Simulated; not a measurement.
The calculation used DFT PBE, scalar-relativistic, plane waves, PAW. All cells share a 420 eV cutoff and Γ-centred k meshes spaced about 0.3 Å⁻¹ or finer (0.25 for metals, 2π included). No spin polarisation.

These are static total energies at zero pressure.

Compare these two cells of BeZn2Se3, each relaxed at this level.

A.

```yaml
crystal:
  lattice:
    - [5.86512, -3.38886, 0.00000]
    - [5.86512, 3.38886, 0.00000]
    - [0.00000, 0.00000, 6.41945]
  atoms:
    - { symbol: Be, position: [0.84108, 0.15892, 0.50027] }
    - { symbol: Be, position: [0.15892, 0.84108, 0.00027] }
    - { symbol: Zn, position: [0.49278, 0.83259, 0.50348] }
    - { symbol: Zn, position: [0.16741, 0.50722, 0.50348] }
    - { symbol: Zn, position: [0.50722, 0.16741, 0.00348] }
    - { symbol: Zn, position: [0.83259, 0.49278, 0.00348] }
    - { symbol: Se, position: [0.52365, 0.16569, 0.38878] }
    - { symbol: Se, position: [0.83431, 0.47635, 0.38878] }
    - { symbol: Se, position: [0.14346, 0.85654, 0.35521] }
    - { symbol: Se, position: [0.16569, 0.52365, 0.88878] }
    - { symbol: Se, position: [0.47635, 0.83431, 0.88878] }
    - { symbol: Se, position: [0.85654, 0.14346, 0.85521] }
```

B.

```yaml
crystal:
  lattice:
    - [-1.95272, 1.95272, 8.40556]
    - [1.95272, -1.95272, 8.40556]
    - [1.95272, 1.95272, -8.40556]
  atoms:
    - { symbol: Be, position: [0.00000, 0.00000, 0.00000] }
    - { symbol: Zn, position: [0.33864, 0.33864, 0.00000] }
    - { symbol: Zn, position: [0.66136, 0.66136, 0.00000] }
    - { symbol: Se, position: [0.75000, 0.25000, 0.50000] }
    - { symbol: Se, position: [0.42809, 0.92809, 0.50000] }
    - { symbol: Se, position: [0.07191, 0.57191, 0.50000] }
```

Question: Which form is favoured at zero pressure, and by what margin per atom?

Answer: A is lower, by 15 meV/atom. A has Be and Zn ordered on wurtzite sites, space group Cmc2_1 (No. 36), 21.3 Å³/atom and a gap of 1.99 eV on its mesh; B has Be and Zn ordered on zinc blende sites, space group I-4m2 (No. 119), 21.4 Å³/atom and a gap of 1.83 eV. In A, around Be lie 4 Se at 2.24–2.28 Å; Zn has 4 Se at 2.48 Å; around Se on a site of symmetry 1 lie 1 Be at 2.24 Å and 3 Zn at 2.48 Å; 1 more site not described. In B, Be is surrounded by 4 Se at 2.30 Å; Zn has 4 Se at 2.46 Å; around Se on a site of symmetry -4m2 lie 4 Zn at 2.46 Å; 1 more site not described. Both come from trial cells of a structure search.

Kohn–Sham gaps at this level usually fall short of measured ones. With atoms moved at random, A came back. B had no clear such test and can be a saddle point.

Wall time of the runs, where recorded: PBE cell relaxation (2 runs, 6 to 12 atoms), 1.7 to 2.7 min each on one thread; PBE phonon run, 21 min on 3 threads. They ran on AMD EPYC 9R45 (Zen 5). Launch command of the longest: `dft run input.yaml --threads 3 --pin off --max-ram 7680MiB --backend cpu --events-out ev --progress --plain --runs-dir out`. Each time covers all that its run computed. The hosts were shared, so the times are rough. The program was a development build.
